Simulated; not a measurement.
Computed with an electronic-structure code, DFT PBE, scalar-relativistic, plane waves, PAW. Several structures of ScBiTe3S were relaxed, and the powder pattern of one of them was computed from 10° to 70° in 2θ (λ = 1.5406 Å; lines under 1 % are left out).

Cu Kα1 powder pattern (kinematic, no thermal factors).
```json
{"2θ (°)": "17.08", "relative intensity": "100"}
{"2θ (°)": "17.80", "relative intensity": "17"}
{"2θ (°)": "19.28", "relative intensity": "47"}
{"2θ (°)": "24.25", "relative intensity": "11"}
{"2θ (°)": "24.77", "relative intensity": "4"}
{"2θ (°)": "25.87", "relative intensity": "97"}
{"2θ (°)": "26.84", "relative intensity": "9"}
{"2θ (°)": "30.24", "relative intensity": "53"}
{"2θ (°)": "31.99", "relative intensity": "43"}
{"2θ (°)": "34.56", "relative intensity": "75"}
{"2θ (°)": "35.75", "relative intensity": "27"}
{"2θ (°)": "36.05", "relative intensity": "19"}
{"2θ (°)": "36.48", "relative intensity": "81"}
{"2θ (°)": "38.79", "relative intensity": "26"}
{"2θ (°)": "39.13", "relative intensity": "8"}
{"2θ (°)": "39.87", "relative intensity": "16"}
{"2θ (°)": "40.15", "relative intensity": "27"}
{"2θ (°)": "42.98", "relative intensity": "2"}
{"2θ (°)": "44.29", "relative intensity": "9"}
{"2θ (°)": "45.51", "relative intensity": "2"}
{"2θ (°)": "47.80", "relative intensity": "28"}
{"2θ (°)": "48.96", "relative intensity": "5"}
{"2θ (°)": "49.67", "relative intensity": "27"}
{"2θ (°)": "50.57", "relative intensity": "10"}
{"2θ (°)": "50.80", "relative intensity": "30"}
{"2θ (°)": "52.23", "relative intensity": "13"}
{"2θ (°)": "52.91", "relative intensity": "5"}
{"2θ (°)": "53.19", "relative intensity": "3"}
{"2θ (°)": "53.77", "relative intensity": "3"}
{"2θ (°)": "53.99", "relative intensity": "23"}
{"2θ (°)": "56.02", "relative intensity": "2"}
{"2θ (°)": "56.84", "relative intensity": "22"}
{"2θ (°)": "57.36", "relative intensity": "4"}
{"2θ (°)": "58.33", "relative intensity": "4"}
{"2θ (°)": "58.38", "relative intensity": "3"}
{"2θ (°)": "59.27", "relative intensity": "16"}
{"2θ (°)": "60.31", "relative intensity": "7"}
{"2θ (°)": "61.26", "relative intensity": "8"}
{"2θ (°)": "61.30", "relative intensity": "5"}
{"2θ (°)": "62.90", "relative intensity": "16"}
{"2θ (°)": "63.18", "relative intensity": "32"}
{"2θ (°)": "64.75", "relative intensity": "6"}
{"2θ (°)": "65.51", "relative intensity": "4"}
{"2θ (°)": "65.70", "relative intensity": "6"}
{"2θ (°)": "66.88", "relative intensity": "2"}
{"2θ (°)": "68.32", "relative intensity": "6"}
{"2θ (°)": "69.60", "relative intensity": "5"}
{"2θ (°)": "69.64", "relative intensity": "2"}
```

Question: Which structure gives it?
A.

```
Sc Bi Te S
1.0
     5.92523    0.00000    0.00000
     0.00000    5.92523    0.00000
     0.00000    0.00000    5.58054
Sc Bi Te S
1 1 3 1
Direct
  0.00000 0.00000 0.00000
  0.00000 0.00000 0.50000
  0.00000 0.50000 0.00000
  0.50000 0.00000 0.00000
  0.50000 0.50000 0.00000
  0.50000 0.50000 0.50000
```

B.

```
Sc Bi Te S
1.0
     6.13771    0.00000    0.00000
    -3.06885    5.31541    0.00000
     0.00000    0.00000    5.50067
Sc Bi Te S
1 1 3 1
Direct
  0.66667 0.33333 0.00000
  0.33333 0.66667 0.00000
  0.67165 0.83583 0.50000
  0.16417 0.83583 0.50000
  0.16417 0.32835 0.50000
  0.00000 0.00000 0.00000
```

C.

```
Sc Bi Te S
1.0
     5.18683    0.00000    0.00000
     0.00000    5.18683    0.00000
     0.00000    0.00000    9.95693
Sc Bi Te S
1 1 3 1
Direct
  0.00000 0.00000 0.34572
  0.50000 0.50000 0.24276
  0.50000 0.00000 0.47886
  0.00000 0.50000 0.47886
  0.50000 0.50000 0.96902
  0.50000 0.50000 0.57176
```

Answer: C. Its strongest line, at 2θ = 17.08°, has d = λ/(2 sin θ) = 5.187 Å and is the (1 0 0) reflection of the conventional P4mm cell with a = 5.187 Å, c = 9.957 Å. The others have their strongest lines at 30.1° (A); 33.4° (B).

The cells needn't be stable.
